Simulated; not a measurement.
## LuSe in the rocksalt structure

Method: r²SCAN, scalar-relativistic; no spin polarisation; PAW, 500 eV, Γ-centred 10×10×10 mesh, 0.05 eV Gaussian smearing; PAW files: the program's generated set soft_2.

```xyz
2
Lattice="0.0000 2.8030 2.8030 2.8030 0.0000 2.8030 2.8030 2.8030 0.0000" Properties=species:S:1:pos:R:3 pbc="T T T"
Lu    2.8030    2.8030    2.8030
Se    0.0000    0.0000    0.0000
```

The start was a prototype's sites filled with these elements; the Crystallography Open Database holds the compound in this structure.

Path: Γ–X–U | K–Γ–L–W–X, with Γ = (0.000, 0.000, 0.000), X = (0.500, 0.000, 0.500), U = (0.625, 0.250, 0.625), K = (0.375, 0.375, 0.750), L = (0.500, 0.500, 0.500), W = (0.500, 0.250, 0.750) in reciprocal vectors of the calculation's cell.

Problem. Is it a metal or an insulator, and if it has a gap, where are the band edges on this path?

Solution. A metal: bands cross the Fermi level.

Bands as a text map, energy in eV from the Fermi level (dashes), each leg drawn with the same width:
```
  3.71 |      *****       *                *************
  3.43 |  *  *     ** **    *      * *    * * ***** *   
  3.14 |             ***    *      *     * *       *    
  2.86 |    *       *   *             * *** *      *    
  2.57 |           * **** *       *   ***         * *   
  2.29 |          * *    *               *   *          
  2.00 |       *** *     *** *    *  *           *   ***
  1.71 |   ****   *          *         ** *   *******   
  1.43 | *  * ****        **     *  * *  ***         ***
  1.14 |   *             *  *    *         **   *       
  0.86 |  *                * **    * *       ***        
  0.57 |**                    ***   *           *       
  0.29 |                    **    *                     
  0.00 |-*--------------*----*---***-------------*------
 -0.29 |*                     ****                      
 -0.57 | *            **                          *     
 -0.86 |  *                                             
 -1.14 |             *                             *    
 -1.43 |   *        *                                   
 -1.71 |    *      *                                *   
 -2.00 |          *                                     
 -2.29 |     ** **                                   ** 
 -2.57 |       *                                       *
 -2.86 |                                                
 -3.14 |                                                
 -3.43 |*                     ***                       
 -3.71 | *                    * *                       
 -4.00 |  *                  *   *                      
        Γ      X      UK       Γ       L       W       X
```

The calculation's cell holds 41 valence electrons, an odd number. Without magnetic order each band takes two, so one stays part-filled and the crystal must be a metal. (Only strong correlation, outside this picture, could make a Mott insulator of it.) A formal count (Lu³⁺, Se²⁻) leaves 1 electron a formula unit beyond the anions' closed shells. It goes into the bands above the anion p states, which fits the metal found.

Cost: 16 s on 2 threads of AMD EPYC 7R43 64-Core Processor (Zen 3), on a shared host, peak memory 0.56 GiB.

For elements this heavy, spin–orbit coupling would shift levels and gaps; it isn't included here. Spin polarisation wasn't tried.
